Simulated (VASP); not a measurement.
# Fe: relaxation of the cell

Fe, Im-3m (no. 229), 1 atom in the cell. PBEsol; PAW potentials Fe (PBE set).

The cell is changed on purpose: volume scaled by 1.1.

What the run is for: cell; Relaxation passes: 3.

## Input

INCAR.step1:
```
SYSTEM = Fe
GGA = PS
ISPIN = 2
MAGMOM = 3
LORBIT = 11
ISMEAR = 0
SIGMA = 0.07
LWAVE = .False.
LCHARG = .False.
NSW = 80
PREC = Accurate
LASPH = .True.
LREAL = .False.
ALGO = Normal
EDIFF = 1E-7
NELM = 200
GGA_COMPAT = .False.
IBRION = 2
ISIF = 3
EDIFFG = -0.002
NELMIN = 4
ENCUT = 710
LMAXMIX = 4
KPAR = 4
POTIM = 0.5
```

INCAR.step4, as INCAR.step1 but for:
```
- NSW = 80
- IBRION = 2
- ISIF = 3
- EDIFFG = -0.002
- NELMIN = 4
- POTIM = 0.5
+ ISIF = 2
```

KPOINTS:
```
Automatic mesh
0
Gamma
  17 17 17
  0 0 0
```

POSCAR.step1:
```
Fe
1.0
   -1.4895802066      1.4895802066      1.4895802066
    1.4895802066     -1.4895802066      1.4895802066
    1.4895802066      1.4895802066     -1.4895802066
Fe
1
Direct
    0.0000000000      0.0000000000      0.0000000000
```

Commands (each step's output is kept before the next begins):
```
cat potpaw_PBE.64/Fe/POTCAR > POTCAR
cp INCAR.step1 INCAR
cp POSCAR.step1 POSCAR
mpirun -np 4 vasp_std > vasp.out
cp CONTCAR POSCAR
mpirun -np 4 vasp_std > vasp.out
cp CONTCAR POSCAR
mpirun -np 4 vasp_std > vasp.out
cp CONTCAR POSCAR
cp INCAR.step4 INCAR
mpirun -np 4 vasp_std > vasp.out
```

## Result

- Volume (A^3): 10.812
- Pressure left (GPa): 0.01
- Ionic steps: 8
- SCF steps in all: 100

Ionic steps, the passes one after another, each with its plane waves set up anew:

| Step | Energy (eV) | Volume (A^3/atom) | Pressure (GPa) | SCF steps |
|---|---|---|---|---|
| 1 | -8.68767 | 13.2206 | -24.12 | 15 |
| 2 | -8.83133 | 9.7666 | 30.25 | 12 |
| 3 | -8.92071 | 10.8399 | -0.55 | 9 |
| 4 | -8.92075 | 10.7954 | 0.34 | 6 |
| 5 | -8.92075 | 10.8290 | -0.34 | 7 |
| 6 | -8.92077 | 10.8119 | 0.01 | 6 |
| 7 | -8.92066 | 10.8119 | 0.01 | 15 |
| 8 | -8.92066 | 10.8119 | 0.01 | 15 |

The volume after each pass is 10.8119, 10.8119, 10.8119 A^3/atom.

VASP 6.6.1 took 57 s on 4 cores (Intel Xeon 6975P-C (Granite Rapids)), a shared host.
